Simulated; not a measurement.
input.yaml

```yaml
crystal:
  lattice:
    - [14.0, 0.0, 0.0]
    - [0.0, 14.4, 0.0]
    - [0.0, 0.0, 14.8]
  atoms:
    - { symbol: Na, position: [0.5, 0.5, 0.5], spin: 1.0 }
  symmetry: { detect: false, time_reversal: true }
hamiltonian:
  xc: r2scan
  pseudopotentials:
    kind: paw
    paw:
      Na: "pseudopotentials/Na.paw"
basis:
  ecutwfc: 500
  fft_grid_basis: typed
kpoints:
  mp_grid: { grid: [1, 1, 1], shift: [0, 0, 0] }
magnetization:
  spin_polarized: true
scf:
  occupations: { method: fermi_dirac, width: 0.01 }
output:
  write_density: true
  write_potential: true
  elf: true
  volumetric_format: npy
```

and its output:

```
Engine: dft, aarch64-unknown-linux-gnu
Pseudopotentials: kind: paw
Pseudopotential: Na, paw, valence charge 9, recommended cutoff 500 eV (meta_gga) 
Functional definition: r2SCAN
  parameter k0 = 0.174
  parameter k1 = 0.065
  parameter a1 = 4.9479
  exchange = r2scan_x(k0 = k0, k1 = k1, a1 = a1)
  correlation = r2scan_c
Crystal: 1 atoms, lattice volume = 2983.680 Å³
Basis set: ecut = 500 eV, 75747 PW (Γ), exchange–correlation on 432×432×432 points (64 copies of the dense FFT grid, shifted against one another)
Bands: 9, of which v1, the nominal top of the filled ones, is band 5 counted from 1 (4 counted from 0)
Symmetry: 1 space group operations
k-points: 1
Non-local potential: Na, projectors of the file, l = 0: 3, l = 1: 2, l = 2: 1
PAW form: soft (Blöchl's): semilocal exchange-correlation on the pseudo side does not see the compensation charge
PAW frozen core: Na, regenerated for the run's functional (the file was generated under x = pbe(κ = 0.804, μ = 0.2195149727645171), c = pbe(β = 0.06672455060314922))
PAW one-centre angular grid: Na, 302 points (default); XC on 339 of its mesh's 2595 points in the sphere
Initial density: superposition of atomic densities (neutral atoms: chi_scale 0, normalization atom)
Starting moments: Σ|m| = 1 μB on 1 of 1 site
Initial wavefunctions: pseudopotential atomic-orbital guess
Functional: x = r2scan, c = r2scan; τ floored in thin density (d = 2e-4 eV/Å³)
iter 1 solved again at ethr=6.84e-5 eV; its pass at ethr=3.10e-3 eV (dr2=6.16e-3 eV) is discarded
SCF iter   1: F=—  HF=-1486.790058 eV  |F-HF|=—  |Δ(HF+E_count)|=         —  Δρ=7.93e-3 (↑7.44e-3 ↓7.93e-3)  dr2=5.87e-3  dr2_τ=1.13e-2  dr2_m=1.61e0  M=1.000 μB ∫|m|=1.003 μB  β_m=0.30  ethr=6.84e-5  ⟨swp⟩=2.5  Hψ=213  notcnv=0
spin=Collinear: Resta preconditioning applied to the charge; magnetization (m = ρ↑ − ρ↓) channel mixes plain (no charge-response kernel on spin).
SCF iter   2: F=—  HF=-1487.100710 eV  |F-HF|=—  |Δ(HF+E_count)|=   3.11e-1  Δρ=5.52e-3 (↑5.32e-3 ↓5.52e-3)  dr2=1.14e-3  dr2_τ=1.47e-2  dr2_m=8.03e-1  M=1.000 μB ∫|m|=1.001 μB  β_m=0.30  ethr=6.52e-5  ⟨swp⟩=5.5  Hψ=62  notcnv=0  κ⁻¹=1.0e0(r=1)
spin-set hold released at iteration 2 (site moments show no strong build): the magnetisation degrees of freedom join the quasi-Newton model from the next iteration; the mixer history was kept
SCF iter   3: F=—  HF=-1487.315296 eV  |F-HF|=—  |Δ(HF+E_count)|=   2.15e-1  Δρ=3.91e-3 (↑3.85e-3 ↓3.91e-3)  dr2=1.25e-4  dr2_τ=7.66e-3  dr2_m=4.11e-1  M=1.000 μB ∫|m|=1.000 μB  β_m=1.20  ethr=1.27e-5  ⟨swp⟩=5.5  Hψ=63  notcnv=0  κ⁻¹=2.5e-2(r=2)
SCF iter   4: F=—  HF=-1487.539337 eV  |F-HF|=—  |Δ(HF+E_count)|=   2.24e-1  Δρ=1.35e-4 (↑1.35e-4 ↓7.71e-5)  dr2=2.12e-3  dr2_τ=1.86e-5  dr2_m=9.13e-5  M=1.000 μB ∫|m|=1.000 μB  β_m=1.20  ethr=1.39e-6  ⟨swp⟩=7.5  Hψ=101  notcnv=0  defer=1  κ⁻¹=3.0e-4(r=3)
...
SCF 1 converged in 14 iterations: F = -1487.537980 eV  dr2 = 1.80e-10
iteration 14: the least curvature of the free energy that was read at this close is 0.618 (0.934 in the run's own bands): not negative
WARN: The output density's exchange-correlation potential varies sharply where the density is thin. Do not read a vacuum level from v_tot or v_xc, or from such a field of the output density. On a cell that repeats whose density bears no net charge and no dipole along the vacuum's axis use v_es (v_loc + v_h of the components); under efield.dipole_correction with no amplitude use v_es + v_field, which holds any external_charges[].barrier, or the levels of the report's work_function block, which leave it out; under a non-zero efield.amplitude the vacuum is tilted and has no level; on a cell that repeats and bears such a dipole with no correction it is tilted too, and efield.dipole_correction with no amplitude gives each side of its ramp a level where efield: is served; in a cell that repeats whose density bears a net charge (total_charge, or a fill off its count) it is curved and has none; of a slab under crystal.periodic whose density bears no net charge use v_es, which has a level on each side, short of where the two are joined; of another it falls or rises all the way out and has none; of a slab beside external_charges read slab_vacuum_level instead, which it has where they leave it neutral. The grid or the basis barely resolves most such structure, and the values can differ between equally converged runs; as a rule a tighter scf.convergence.dr2_threshold does not remove it. Where the density itself ripples (under the LDA too) a higher basis.ecutwfc lessens it. The files hold the spikes' plane waves up to the density's cutoff. Files: v_tot_of_output_density and the like, and their columns of v_z.tsv (output.write_potential); v_xc_of_output_density and the like, and their columns of v_comp_z.tsv (output.write_potential_components). Measured: with its Gaussian average of σ = 0.25 Å subtracted twice, the exchange-correlation potential is over 0.1 eV at 1013709 of the grid points where the equally averaged density (valence and model cores) is under 1e-3 e/Å³, and 18.1 eV at the most among them, at an averaged density of 5.0e-5 e/Å³. The input density's (outcome.potential() and, of a run that writes arrays, v_tot and v_xc) is over 0.1 eV, so measured, at 1013558 points of its own thin density, 18.1 eV at the most. See output.write_potential in the manual, Limitations
this state was not tested for a lower state beside it, because the mixer in use, unlike msr1, does not test its closes by its own steps (another_mixer; see scf.mixing.algorithm and scf.lower_state_search)
SCF converged after 14 iterations
an eigenvalue changed by more than its tolerance at an iteration that met the thresholds in force, so the SCF went on 2 times, its first undamped step at iteration 13: the last check found none over its tolerance
Magnetization: 1.0000 μB (5.0000 up, 4.0000 down)
Absolute magnetization: 1.0005 μB (∫|ρ↑−ρ↓|, with the PAW one-centre terms)
Spin contamination: 0.0001 ħ² per cell (⟨S²⟩ above its minimum at these occupations)
Per-site moments (μB) at R_I (Å): [(0.9990984614615545, 5.775)]
Free energy (F): -1487.537980 eV
Harris-Foulkes:  -1487.537980 eV  (|F-HF|=6.82e-10)
Internal energy: -1487.537980 eV  (E = F + TS)
E sigma→0 (E₀):  -1487.537980 eV
Fermi energy:    -2.396486 eV
--- Per-component energies (eV) ---
  E_band       = -297.920121
  E_kinetic    = 119.737692
  E_local      = -2178.676171  (includes V_loc(G=0)·N_el)
  E_nonlocal   = 115.815269
  E_hartree    = 872.994434
  E_xc         = -34.706537
  E_vxc        = -52.900242  (∫ρ·V_xc dr)
  E_paw        = -267.829270  (= ΣΔE_a)
  E_vpaw       = -53.173022  (= ΣTr[D̂ρ^β])
  E_aug_tail   = -0.000001  (compensation charges beyond the density's cutoff)
  E_vtau       = 5.287320  (kinetic-family band-sum trace: ∫τ·v_τ [+ j·A + Jᵃ·Aᵃ] dr)
  E_ewald      = -114.847129
  E_core_change = -0.026267  (= ΣΔE_core)
  E_smearing   = -0.000000  (= −TS)
  E_closure    = 0.000000  (closes the sum)
  Σ components = -1487.537980   (vs F -1487.537980, Δ=0.00e0)
--- Band table (eV) ---
  k-point 0 ↑: bands = ["-59.0732", "-29.4886", "-29.4886", "-29.4886", "-3.0345", "-0.7572", "-0.7549", "-0.7520", "0.0157"]
  k-point 0 ↓: bands = ["-59.0423", "-29.4348", "-29.4348", "-29.4348", "-1.7585", "-0.3759", "-0.3690", "-0.3610", "-0.0134"]
```

Command:

```sh
dft run input.yaml --threads 4 --pin off --max-ram 8192MiB --backend cpu --events-out ev --progress --plain --runs-dir out
```

On 4 threads of Arm Neoverse V1 (shared host) this took about 540 s of wall time and 2100 s of CPU time, with 5.7 GiB at the peak.
